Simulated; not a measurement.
Li2ICl as one 4-atom ordering (P4/mmm) on the rocksalt lattice, relaxed with r2SCAN. Cl is surrounded by 6 Li at 2.79–2.84 Å; Li is surrounded by 2 Cl at 2.79 Å and 4 I at 2.84 Å; I is surrounded by 6 Li at 2.79–2.84 Å; Li is surrounded by 2 I at 2.79 Å and 4 Cl at 2.84 Å.

Space group P4/mmm (No. 123). a = 4.019 Å, b = 4.019 Å, c = 5.575 Å, α = 90.00°, β = 90.00°, γ = 90.00°
```tsv
atom	site	symmetry	x	y	z
Cl	1a	4/mmm	0.0000	0.0000	0.0000
Li	1b	4/mmm	0.0000	0.0000	0.5000
I	1d	4/mmm	0.5000	0.5000	0.5000
Li	1c	4/mmm	0.5000	0.5000	0.0000
```

3 runs of a plane-wave code on this cell differ in the functional (and in the settings that go with it). Levels are in eV from each run's valence top; v1 is the last filled band, c1 the first empty one.

Run A, mean stress -0.2 GPa (compression positive):

| point | v5 | v3 | v1 | c1 | c2 | c3 |
| --- | --- | --- | --- | --- | --- | --- |
| Γ | -1.83 | -0.55 | -0.23 | 6.41 | 7.25 | 7.83 |
| X | -2.61 | -1.76 | -0.04 | 7.86 | 8.41 | 9.16 |
| M | -3.46 | -1.61 | -1.33 | 6.68 | 7.81 | 8.11 |

Run B, mean stress +0.2 GPa (compression positive):

| point | v5 | v3 | v1 | c1 | c2 | c3 |
| --- | --- | --- | --- | --- | --- | --- |
| Γ | -1.53 | -0.42 | -0.17 | 4.66 | 5.49 | 6.16 |
| X | -2.21 | -1.62 | -0.04 | 6.07 | 6.58 | 7.27 |
| M | -3.07 | -1.38 | -1.22 | 4.96 | 6.00 | 6.41 |

Run C, mean stress 0.0 GPa (compression positive):

| point | v5 | v3 | v1 | c1 | c2 | c3 |
| --- | --- | --- | --- | --- | --- | --- |
| Γ | -1.59 | -0.45 | -0.17 | 5.45 | 6.22 | 6.70 |
| X | -2.28 | -1.63 | -0.04 | 6.81 | 7.32 | 8.01 |
| M | -3.13 | -1.42 | -1.23 | 5.61 | 6.73 | 6.96 |

Q: Match the runs to PBE, r2SCAN, PBE0.

A: A is PBE0, B is PBE, C is r2SCAN. In order of the gap: PBE 4.64, r2SCAN 5.29, PBE0 6.33 eV.

No spin polarisation and no zero-point or thermal motion; the cell was built from a prototype and may be hypothetical.

No spin-orbit coupling is included; it can move band edges with weight on the heavy atoms by tenths of an eV.

The program warns that its thresholds are loose for a hybrid's stress.

The meshes of the hybrids are coarse, so their gaps aren't converged to the digits shown.

Wall time of the runs with 4 atoms in the input: PBE band structure, 4.6 s; r2SCAN single point, 7.4 s; r2SCAN relaxation, 17 s; PBE relaxation, 17 s; PBE0 single point, 68 s. They ran on 2 threads of Arm Neoverse V1. Launch command: `dft run input.yaml --threads 2 --pin off --max-ram 2211MiB --backend cpu --events-out ev --progress --plain --runs-dir out`. This isn't a like-for-like benchmark. The hosts were shared, and the program was a development build.
